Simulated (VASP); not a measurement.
Runs of VASP 6.6.1 on CuO. The structure is cubic, space group Pm-3m (No. 221). Conventional cell: a = 2.553 Å, b = 2.553 Å, c = 2.553 Å, α = 90.00°, β = 90.00°, γ = 90.00°. Cu (site symmetry m-3m) is surrounded by 8 O at 2.21 Å. O (site symmetry m-3m) has 8 Cu at 2.21 Å as nearest neighbours. Measurements of this composition are mostly on another form, of space group No. 15.

```tsv
level	spin	U	fixed moment (μB)	gap on the mesh (eV)	pressure (GPa)	moment (μB)
r2SCAN+U	collinear, ferromagnetic start	Cu d U = 4 eV	-	none	(b)	1.00
r2SCAN+U	collinear, ferromagnetic start	Cu d U = 7 eV	-	none	7.7	1.00
PBE+U	collinear, ferromagnetic start	Cu d U = 2 eV	-	none	21.1	1.00
r2SCAN+U	collinear, random start	Cu d U = 4 eV	-	none	(a)	0.00
r2SCAN+U	collinear, zero start	Cu d U = 7 eV	-	none	5.2	0.00
r2SCAN+U	collinear, ferromagnetic start	Cu d U = 7 eV	4	-	115.7	4.00
r2SCAN+U	collinear, random start	Cu d U = 7 eV	-	none	7.8	1.00
r2SCAN+U	collinear, ferromagnetic start	Cu d U = 4 eV	0	-	8.2	0.00
```

Alike in all rows: task single point; potentials or basis VASP PAW PBE potentials, release 64 (Cu, O); cell as given; k mesh 7 × 7 × 7; cutoff (eV) 520; smearing gaussian 0.05 eV.

Q: Fill in the values left out.

A: (a) 8.1; (b) 10.9.

Caveats: the PAW data sets were made with another functional, which shifts forces and pressure a little (some runs); a cell with one magnetic atom can't hold antiferromagnetic order, which such compounds often take (some runs); the total moment is fixed, so each spin has its own Fermi level (some runs); the moment is held away from its start (some runs); the pressure on the cell as given is tens of GPa (some runs).

A gap of «none» marks a metal or a gap under the smearing width.

Wall time of the runs with 2 atoms in the input: PBE+U single point, 10 s; r2SCAN+U single point (7 runs), 16 to 29 s each. They ran on one MPI rank of Intel Xeon 6975P-C (Granite Rapids). Launch command: `mpirun -np 1 vasp_std > vasp.out`. Each time covers all that its run computed. The hosts were shared with other jobs, which can slow a run.
